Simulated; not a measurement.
# Ca2Ge: the cost of one run

Program: an electronic-structure code. Level of theory: DFT PBE, scalar-relativistic, plane waves, PAW. These are calculated values, not measurements.

### Step 1. The starting structure

Symmetry: Pnma, No. 62, orthorhombic system. The conventional cell has a = 7.649 Å, b = 4.851 Å, c = 9.014 Å, α = 90.00°, β = 90.00°, γ = 90.00°. Ca (site symmetry m) is surrounded by 4 Ge at 2.99 to 3.08 Å. Ca (site symmetry m) has 5 Ge at 3.10 to 3.58 Å and 6 Ca at 3.54 to 3.74 Å as nearest neighbours. Around Ge (site symmetry m) lie 7 Ca at 2.99 to 3.27 Å.

Structure file:

```cif
data_structure
_symmetry_space_group_name_H-M 'Pnma'
_symmetry_Int_Tables_number 62
_cell_length_a 7.6486
_cell_length_b 4.8515
_cell_length_c 9.0137
_cell_angle_alpha 90.000
_cell_angle_beta 90.000
_cell_angle_gamma 90.000
_cell_volume 334.47
loop_
_atom_site_label
_atom_site_type_symbol
_atom_site_symmetry_multiplicity
_atom_site_Wyckoff_symbol
_atom_site_fract_x
_atom_site_fract_y
_atom_site_fract_z
_atom_site_occupancy
Ca1 Ca 4 c 0.34559 0.75000 0.07622 1
Ca2 Ca 4 c 0.48184 0.75000 0.67827 1
Ge1 Ge 4 c 0.74652 0.75000 0.10222 1
```

This is candidate A: structure listed in a database for this formula (Pnma, No. 62).

(A quick probe on a coarse mesh, which set the mesh and smearing, is not shown.)

### Step 3. Relaxing cell and atoms (candidate A)

Contents of input.yaml:

```yaml
crystal:
  lattice:
    - [7.64863662, 0.0, 0.0]
    - [0.0, 4.85146523, 0.0]
    - [0.0, 0.0, 9.01366223]
  atoms:
    - { symbol: Ca, position: [0.34559482, 0.75, 0.07621743] }
    - { symbol: Ca, position: [0.65440518, 0.25, 0.92378257] }
    - { symbol: Ca, position: [0.84559482, 0.75, 0.42378257] }
    - { symbol: Ca, position: [0.15440518, 0.25, 0.57621743] }
    - { symbol: Ca, position: [0.48183953, 0.75, 0.67826677] }
    - { symbol: Ca, position: [0.51816047, 0.25, 0.32173323] }
    - { symbol: Ca, position: [0.98183953, 0.75, 0.82173323] }
    - { symbol: Ca, position: [0.01816047, 0.25, 0.17826677] }
    - { symbol: Ge, position: [0.74652398, 0.75, 0.102216] }
    - { symbol: Ge, position: [0.25347602, 0.25, 0.897784] }
    - { symbol: Ge, position: [0.24652398, 0.75, 0.397784] }
    - { symbol: Ge, position: [0.75347602, 0.25, 0.602216] }
basis:
  ecutwfc: 420
kpoints:
  mp_grid: { grid: [6, 8, 4] }
hamiltonian:
  xc: pbe
scf:
  occupations: { method: gaussian, width: 0.01 }
output:
  forces: true
  stress: true
  eigenvalues: true
relax:
  adjacent_minimum: "off"
  f_tol: 0.01
  max_steps: 80
  cell: { stress_tol: 0.05 }
```

Run with:

```bash
$ dft run input.yaml --threads 1 --pin off --max-ram 2560MiB --backend cpu --events-out ev --progress --plain --runs-dir out
```

What time and memory should one allow on 1 thread of Arm Neoverse V1, shared host?

About 9.3 min, with a peak of 1.2 GiB.
